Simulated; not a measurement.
**YbZn3 (AuCu3-type structure)**

Method: PBE, scalar-relativistic; no spin polarisation; PAW, 420 eV, 8×8×8 k-mesh, Gaussian smearing of 0.05 eV; PAW files: the program's generated set soft_2.

```xyz
4
Lattice="4.2815 0.0000 0.0000 0.0000 4.2815 0.0000 0.0000 0.0000 4.2815" Properties=species:S:1:pos:R:3 pbc="T T T"
Yb    0.0000    0.0000    0.0000
Zn    0.0000    2.1407    2.1407
Zn    2.1407    2.1407    0.0000
Zn    2.1407    0.0000    2.1407
```

The start was a prototype's sites filled with these elements, not a measured cell.

The run above is the reference. The same cell was run again with other input settings; several of them aren't fit for production, so the rows show the settings' effect and aren't properties of the material.

```tsv
keys changed	outcome	ΔE (meV/atom)	P (GPa)	gap on the mesh (eV)	cell moment (μB)	largest force component (eV/Å)	SCF iterations	rough core-seconds	new warnings
none (reference)	converged	0.0	0.0	metal	–	0.000	–	–	–
hamiltonian.dispersion: "d3bjatm"; scf.occupations.method: "gaussian" → "fermi_dirac"	converged	–	-2.6	metal	–	0.000	10	6	–
kpoints.mp_grid.grid: [8, 8, 8] → [10, 10, 10]	converged	-1.2	0.1	metal	–	0.000	9	9	–
hamiltonian.hubbard: {"sites": [{"species": "Yb", "l": "f", "u_eff": 5.0}], "double_counting": "fll"}; scf.mixing.algorithm: "msr1"; scf.mixing.beta: 0.1; scf.mixing.ndim: 8	converged	–	1.3	metal	–	0.000	11	9	filled band counts differ across k points
basis.ecutwfc: 420 → "58.8 Ry"; scf.initial_density.chi_scale: 0.3; scf.occupations.width: 0.05 → 0.1	converged	-1.8	0.0	metal	–	0.000	12	17	–
kpoints.mp_grid.grid: [8, 8, 8] → [4, 4, 4]	converged	0.6	0.3	metal	–	0.000	9	2.7	–
scf.occupations.method: "gaussian" → "cold"; scf.occupations.width: 0.05 → 0.15; scf.initial_density.chi_scale: 0.0; hamiltonian.pseudopotentials: {"kind": "paw", "source": "jth"}	converged	–	-0.1	metal	–	0.000	16	9	cutoff below recommended; radial quadrature taken
kpoints.mp_grid.grid: [8, 8, 8] → [4, 4, 4]; scf.eigensolver.kind: "davidson"; scf.convergence.dr2_threshold: 1e-05	converged	0.6	0.3	metal	–	0.000	8	2.4	force scf threshold loose; stress scf threshold loose
scf.n_extra_bands: 16	converged	0.0	0.0	metal	–	0.000	9	7	–
```

ΔE is the energy with the smearing extrapolated to zero. It is left out where the change alters the Hamiltonian or the spin treatment. The varied runs start from atomic densities (corrected by the program's trained start where that serves), with the default search for lower states unless a row changes it.

Problem. What happens with these changes: scf.mixing.algorithm: "broyden"; scf.mixing.beta: 0.3; scf.mixing.preconditioner: "kerker_dos"; hamiltonian.xc: "pbe" → "rpbe"?

Solution. outcome converged, P (GPa) 2.5, gap on the mesh (eV) metal, largest force component (eV/Å) 0.000, SCF iterations 25, rough core-seconds 11.

Other pseudopotential files need their own cutoff; where it is too low, pressure and moments show the cutoff and not the files.

The pair part of a dispersion correction pulls inward (a three-body part mostly pushes out), and in metals and ionic crystals with large ions it often overbinds.

Of the reference: Without a U the 4f levels of Yb lie too near the Fermi level, so their share of the states there, and what hangs on it, is overstated. These numbers lack spin–orbit coupling. Spin polarisation wasn't allowed in this run, so with an open shell this may not be the ground state.

Hardware used for the timed runs behind this: 2 threads of Arm Neoverse V2. The hosts were shared, and the program was a development build.
